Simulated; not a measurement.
The calculation used DFT PBE, scalar-relativistic, plane waves, PAW. Settings: cutoff 420 eV, Γ-centred meshes spaced at most about 0.3 Å⁻¹, and about 0.25 Å⁻¹ or finer for metals (2π included), Gaussian smearing. No spin polarisation.

Energies over the elements count from the elements' standard structures at the same level, with no fitted energy shifts.

These are static total energies at zero pressure. Only the structures computed here compete, so a lower one can exist.

A search for Zr₇B gave 4 distinct relaxed structures. Coordination counts Zr atoms around B (those within 1.25 times the shortest such distance or 1.15 times the sum of covalent radii). Cells relaxed within their symmetry can be saddle points.

Question: Which structure of Zr₇B came out lowest?

Answer: The one with space group P-3m1 (No. 164), reached from: a cell proposed by chemical analogy. It has a = 3.306 Å, c = 18.326 Å, 21.7 Å³/atom, no gap on the mesh. Around Zr on a site of symmetry 3m lie 3 B at 2.34 Å and 12 Zr at 3.31–3.34 Å; around Zr on a second site of symmetry 3m lie 12 Zr at 3.15–3.34 Å; Zr on a third site of symmetry 3m is surrounded by 12 Zr at 3.15–3.31 Å; B is surrounded by 6 Zr at 2.34 Å; 1 more site not described. Its energy over the elements is −0.06 eV/atom. A negative formation energy is needed for stability but isn't enough: competing phases decide. An observed structure of this formula, if there is one, may be missing.

```cif
data_structure
_symmetry_space_group_name_H-M 'P-3m1'
_symmetry_Int_Tables_number 164
_cell_length_a 3.3060
_cell_length_b 3.3060
_cell_length_c 18.3263
_cell_angle_alpha 90.000
_cell_angle_beta 90.000
_cell_angle_gamma 120.000
_cell_volume 173.47
loop_
_atom_site_label
_atom_site_type_symbol
_atom_site_symmetry_multiplicity
_atom_site_Wyckoff_symbol
_atom_site_fract_x
_atom_site_fract_y
_atom_site_fract_z
_atom_site_occupancy
Zr1 Zr 2 d 0.66667 0.33333 0.92581 1
Zr2 Zr 2 d 0.66667 0.33333 0.22389 1
Zr3 Zr 2 d 0.33333 0.66667 0.36039 1
Zr4 Zr 1 b 0.00000 0.00000 0.50000 1
B1 B 1 a 0.00000 0.00000 0.00000 1
```

Question: How much higher is the R-3m structure with 22.3 Å³/atom and coordination B 6 (reached from: random cell)?

Answer: 115 meV/atom. It has no gap on its mesh.

Question: How much higher is the P-6m2 structure with 21.7 Å³/atom and coordination B 6 (reached from: a cell proposed by chemical analogy)?

Answer: 103 meV/atom. It has no gap on its mesh.

Some structure types and database cells were kept out of the candidates from the start, so a known form may be missing.
